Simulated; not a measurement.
Theory: DFT PBE, scalar-relativistic, plane waves, PAW. All cells share a 420 eV cutoff and Γ-centred k meshes spaced about 0.3 Å⁻¹ or finer (0.25 for metals, 2π included). Collinear spin where magnetic atoms keep a moment.

Relaxed structures of YbAg2F2, with energies over the first row. Coordination counts F atoms around Ag and Yb (those within 1.25 times the shortest such distance or 1.15 times the sum of covalent radii, 1.27 where that leaves under three; a plus sign parts nearer from farther groups; the shortest distance is added where it exceeds 1.18 times the sum of covalent radii).

| # | form | sites | V (Å³/atom) | coordination | ΔE (meV/atom) | moments |
| --- | --- | --- | --- | --- | --- | --- |
| 1 | P-4m2 | Yb 1d; Ag 2g; F 2g | 23.0 | Yb 4, Ag 1 from 2.8 Å | 0 | ferromagnetic moments up to 0.2 μB |
| 2 | R-3m | Yb 3a; Ag 6c; F 6c | 21.8 | Yb 6, Ag 3 from 3.6 Å | 1 | ferromagnetic moments up to 0.2 μB |
| 3 | P-3m1 | Yb 1a; Ag 2d; F 2d | 21.9 | Yb 6, Ag 3 from 3.7 Å | 1 | ferromagnetic moments up to 0.2 μB |

A further structure, relaxed alike (ferromagnetic moments up to 0.4 μB):

```cif
data_structure
_symmetry_space_group_name_H-M 'P 1'
_symmetry_Int_Tables_number 1
_cell_length_a 3.9996
_cell_length_b 3.9996
_cell_length_c 6.2798
_cell_angle_alpha 90.000
_cell_angle_beta 90.000
_cell_angle_gamma 90.000
_cell_volume 100.46
loop_
_atom_site_label
_atom_site_type_symbol
_atom_site_fract_x
_atom_site_fract_y
_atom_site_fract_z
_atom_site_occupancy
Yb1 Yb 0.50000 0.50000 0.56963 1
Ag1 Ag 0.50000 0.00000 0.15131 1
Ag2 Ag 0.00000 0.50000 0.15131 1
F1 F 0.50000 0.00000 0.70417 1
F2 F 0.00000 0.50000 0.70417 1
```

Problem. Place it among the others.

Solution. It is the lowest, 40 meV/atom below row 1, with space group P4mm (No. 99) and 20.1 Å³/atom. Counting F atoms around Ag and Yb, this cell has Yb 4, Ag 1+1 from 2.8 Å and row 1 has Yb 4, Ag 1 from 2.8 Å. Yb has 4 F at 2.17 Å and 4 Ag at 3.30 Å; around Ag lie 1 F at 2.81 Å, 4 Ag at 2.83 Å and 2 Yb at 3.30 Å; F is surrounded by 2 Yb at 2.17 Å and 1 Ag at 2.81 Å.

The k mesh leaves some 4 meV/atom of noise in the energy of each metallic cell. Weakly bound directions are ill-defined at this level, which has no dispersion term (R-3m, P-3m1), and this can change margins and order among such cells. The 4f shell of Yb is treated without a Hubbard U. The magnetic state reached may not be the lowest. Cells relaxed within their symmetry can be saddle points. Some types were kept out of the candidates beforehand, so the set may lack a known form.

Wall time of the runs, where recorded: PBE phonon run, 3.2 min on 3 threads; PBE cell relaxation (4 runs, 5 atoms), 4.3 to 16 min each on one thread. They ran on Intel Xeon 6975P-C (Granite Rapids). Launch command of the longest: `dft run input.yaml --threads 1 --pin off --max-ram 2560MiB --backend cpu --events-out ev --progress --plain --runs-dir out`. Each time covers all that its run computed. The hosts were shared, so the times are rough. The program was a development build.
